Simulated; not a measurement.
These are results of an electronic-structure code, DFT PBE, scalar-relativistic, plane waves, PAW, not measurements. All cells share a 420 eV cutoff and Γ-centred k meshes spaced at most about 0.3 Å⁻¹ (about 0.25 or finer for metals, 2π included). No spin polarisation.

These are static total energies at zero pressure.

**Question.** Order these relaxed structures of HfB₂N₄ by energy, lowest first, with the energy over the lowest of them.
1.

```cif
data_structure
_symmetry_space_group_name_H-M 'P1'
_symmetry_Int_Tables_number 1
_cell_length_a 3.7197
_cell_length_b 4.4791
_cell_length_c 5.2462
_cell_angle_alpha 69.818
_cell_angle_beta 79.478
_cell_angle_gamma 67.199
_cell_volume 75.51
loop_
_atom_site_label
_atom_site_type_symbol
_atom_site_symmetry_multiplicity
_atom_site_Wyckoff_symbol
_atom_site_fract_x
_atom_site_fract_y
_atom_site_fract_z
_atom_site_occupancy
Hf1 Hf 1 a 0.30728 0.38849 0.79515 1
B1 B 1 a 0.50575 0.07562 0.40468 1
B2 B 1 a 0.57158 0.65925 0.16235 1
N1 N 1 a 0.67605 0.60251 0.88557 1
N2 N 1 a 0.39476 0.89165 0.69119 1
N3 N 1 a 0.54159 0.38681 0.39890 1
N4 N 1 a 0.50300 0.99567 0.16215 1
```

2.

```cif
data_structure
_symmetry_space_group_name_H-M 'I-4'
_symmetry_Int_Tables_number 82
_cell_length_a 4.6752
_cell_length_b 4.6752
_cell_length_c 5.7710
_cell_angle_alpha 90.000
_cell_angle_beta 90.000
_cell_angle_gamma 90.000
_cell_volume 126.14
loop_
_atom_site_label
_atom_site_type_symbol
_atom_site_symmetry_multiplicity
_atom_site_Wyckoff_symbol
_atom_site_fract_x
_atom_site_fract_y
_atom_site_fract_z
_atom_site_occupancy
Hf1 Hf 2 a 0.00000 0.00000 0.00000 1
B1 B 2 d 0.50000 0.00000 0.25000 1
B2 B 2 b 0.00000 0.00000 0.50000 1
N1 N 8 g 0.84688 0.24064 0.63409 1
```

3.

```cif
data_structure
_symmetry_space_group_name_H-M 'Amm2'
_symmetry_Int_Tables_number 38
_cell_length_a 2.9454
_cell_length_b 8.6912
_cell_length_c 4.5698
_cell_angle_alpha 90.000
_cell_angle_beta 90.000
_cell_angle_gamma 90.000
_cell_volume 116.98
loop_
_atom_site_label
_atom_site_type_symbol
_atom_site_symmetry_multiplicity
_atom_site_Wyckoff_symbol
_atom_site_fract_x
_atom_site_fract_y
_atom_site_fract_z
_atom_site_occupancy
Hf1 Hf 2 a 0.00000 0.00000 0.66972 1
B1 B 4 e 0.50000 0.17735 0.12617 1
N1 N 4 d 0.00000 0.08821 0.23245 1
N2 N 4 e 0.50000 0.17181 0.79039 1
```

**Answer.** 1 (0 meV/atom), 3 (131 meV/atom), 2 (318 meV/atom). Forms: cell 1 P1; cell 3 Amm2; cell 2 I-4. Counting N atoms around B and Hf (those within 1.25 times the shortest such distance or 1.15 times the sum of covalent radii, 1.27 where that leaves under three; a plus sign parts nearer from farther groups): cell 1 has Hf 6, B 3; cell 3 has Hf 6+2, B 2+2; cell 2 has Hf 4+4, B 4. Cell 1 holds N–N pairs (shortest 1.50 Å); cell 3 holds N–N pairs (shortest 1.53 Å) (bonds between like non-metal atoms; other contacts aren't counted). All come from invented guesses.

These runs have no spin–orbit coupling, which can matter for Hf. Cells relaxed within their symmetry can be saddle points. Some structure types and database cells were kept out of the candidates from the start, so a known form may be missing.
